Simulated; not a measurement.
System: Cu$_{3}$O (rhenium trioxide prototype, strained and with displaced atoms), 4 atoms in the cell.

The calculation used an electronic-structure code, PBE with spin–orbit coupling, all-electron LAPW, point nucleus.

k-mesh 2×2×2 shifted by (0.5, 0.5, 0.5) steps; Fermi–Dirac smearing of 0.15 eV.

```xyz
4
Lattice="4.0893 0.0746 0.1139 0.0746 4.1528 0.0890 0.1139 0.0890 4.3547" Properties=species:S:1:pos:R:3:forces:R:3 pbc="T T T" pressure_GPa=-7.83
O     4.2317    1.8709    1.3563   -0.3808   -0.0280   -0.2768
Cu    6.1029    1.3974    1.5896    0.5965   -0.1651    0.0419
Cu    4.1628    3.8019    1.4685   -0.1122    0.5157    0.1456
Cu    4.2572    1.5609    3.5137   -0.1035   -0.3225    0.0893
```

Forces are in eV/Å.

```
Largest force : 0.620 eV/Å on Cu2
```

The k-mesh is coarse, so these values belong to this mesh and can lie far from the converged ones. The elements were drawn onto a prototype; most such cells aren't known phases.
